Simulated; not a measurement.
K₃HfZr₂: reading a single point

```yaml
crystal:
  lattice:
    - [3.10487, 5.60444, -0.06159]
    - [3.43697, -5.79636, 0.14289]
    - [-0.08575, 0.12462, -6.56862]
  atoms:
    - { symbol: K, position: [0.66812, 0.36171, 0.76747] }
    - { symbol: K, position: [0.33875, 0.62844, 0.25059] }
    - { symbol: Zr, position: [0.28546, 0.65456, 0.76645] }
    - { symbol: Zr, position: [0.65965, 0.32045, 0.25384] }
    - { symbol: K, position: [0.01949, 0.01731, 0.98637] }
    - { symbol: Hf, position: [0.97864, 0.99020, 0.48858] }
```

Single point with PBE, no spin polarisation. Cutoff 420 eV, PAW datasets, 3×3×3 (shifted by 0.5, 0.5, 0.5 steps) k mesh, fermi-dirac filling (width 0.1 eV).

(1) What do density and ELF say about some of the short contacts?

(2) Which atom feels the largest force, and which way?

(3) Is it stable against the elements?

(4) Is the cell too large or too small?

(5) Metal or insulator?

Origin: a cell with a point defect, so it need not be a known compound. Caveats: many states at the Fermi level without spin polarisation, so a magnetic state may lie lower; the k mesh is coarse if the cell is a metal.

Answers

(1) K–Zr at 3.22 Å: least valence density 0.08 e/Å³ and ELF 0.05 there. K–Hf at 3.28 Å: least valence density 0.08 e/Å³ and ELF 0.07 there. Both are smooth PAW fields, read partly inside the augmentation spheres.

(2) The largest is on Zr4 (and as large on other atoms): 1.03 eV/Å, components (0.02, 0.43, -0.93). It makes 159° with the line to a nearest neighbour, K1 at 3.22 Å, pointing away from it.

(3) 1.91 eV an atom against the elements' usual phases (free molecules for gases, crystals otherwise, with no correction for O₂ or N₂), so at this geometry it isn't bound against them. Relaxing would lower it.

(4) The pressure is -2.6 GPa (compression positive), so with the atoms held at these fractions the cell would first shrink; the forces are large, so a full relaxation may end otherwise. The principal stresses -6.3, -4.6, 3.0 GPa differ, so its shape would change too.

(5) It is a metal, with about 14 states/eV a cell as the mean within 0.25 eV of the Fermi level, mostly Zr d (62 %) and Hf d (26 %).

The run behind this (6 atoms in its input) took 3 s on 2 threads (processor not recorded). The program was a development build.
